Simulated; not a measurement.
# AlSi₂N: rattling a relaxed structure

The cell was found from a proposed guess, not taken from experiment.

Method: DFT PBE, scalar-relativistic, plane waves, PAW. Plane waves to 420 eV, a k mesh through Γ of 12×12×4 on the computed 8-atom cell and Gaussian smearing (0.10 eV); no spin polarisation.

The cell below (8 atoms, space group P3m1 (No. 156)) is relaxed within its symmetry.

```
Al Si N
1.0
     3.49766    0.00000    0.00000
    -1.74883    3.02906    0.00000
     0.00000    0.00000   11.57801
Al Si N
2 4 2
Cartesian
  0.0000 2.0194 11.5425
  1.7488 1.0097 2.3725
  1.7488 1.0097 9.2203
  0.0000 2.0194 8.2263
  0.0000 2.0194 5.8769
  1.7488 1.0097 4.8686
  1.7488 1.0097 11.0470
  0.0000 2.0194 1.8414
```

For the test it was strained at random (σ = 1.5 % a component), the atoms were moved at random (σ = 0.10 Å), and all was relaxed again on a coarse 6×6×2 mesh (in the run’s order of axes) with 0.20 eV smearing, with no symmetry imposed.

Task: Is the structure stable against such a distortion?

Result: It returns, within 1 meV/atom of the unmoved cell on that mesh and with the same symmetry when read at 0.1 Å. So it is stable against the distortions that fit this cell and that this random move excites. Modes that don't fit the cell aren't tested.

Wall time of the runs with 8 atoms in the input, where recorded: PBE single point, 7 s; PBE cell relaxation (2 runs), 2.5 to 3 min each. They ran on one thread of Intel Xeon at 2.5 GHz (Skylake/Cascade Lake). Each time covers all that its run computed. The hosts were shared with other jobs. The program was a development build.
